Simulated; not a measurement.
PbCl2 in the 3R-MoS2-type structure, relaxed with r2SCAN+rVV10: it is trigonal, R3m (No. 160); conventional cell a = 4.104 Å, c = 18.588 Å, 30.12 Å³ an atom. Pb has 6 Cl at 2.91–2.92 Å; Cl has 3 Pb at 2.91 Å; Cl has 3 Pb at 2.92 Å. One-shot G0W0@PBE in a PAW code on a 4×4×4 mesh (contour deformation, no spin-orbit coupling), from a PBE gap of 3.228 eV over the mesh points (the G0W0 gap is indirect on the mesh); the number N of bands summed and the screening cutoff rise together. Simulation only: spin-unpolarised, and no claim that this is the phase found in nature.

| N | cutoff (eV) | 1000/N | G0W0 gap (eV) |
| --- | --- | --- | --- |
| 160 | 80 | 6.250 | 4.450 |
| 353 | 140 | 2.833 | 4.552 |

Question: Lay a straight line in 1000/N through these rows.

Answer: The slope is -0.0299 eV per unit of 1000/N and the intercept 4.637 eV.

Question: Predict the gap at N = 638 (210 eV).

Answer: 4.637 + (-0.0299) × 1.567 = 4.590 eV; the run gives 4.650 eV, +0.060 eV from the line.

Question: With that run's result added, what limit do the last two rows suggest?

Answer: Their slope is (4.650 − 4.552)/(1.567 − 2.833) = -0.0774, which meets 1/N = 0 at 4.77 eV, against 4.637 eV from the first line. The slope steepens, so 1/N isn't yet asymptotic and the true limit probably lies higher still; the k mesh isn't extrapolated.

Spin-orbit coupling is left out; in compounds of Pb, Bi, Tl or Hg it can lower a gap by up to about 1 eV, split its edges or invert the bands.

Run times: 3 timed runs behind this (inputs of 3 atoms) needed 85 s to 30 min of wall time each, on 2 threads of Arm Neoverse V1. Launch command: `dft run input.yaml --threads 2 --pin off --max-ram 3686MiB --backend cpu --events-out ev --progress --plain --runs-dir out`. The hosts were shared, so the times are rough. The program was a development build.
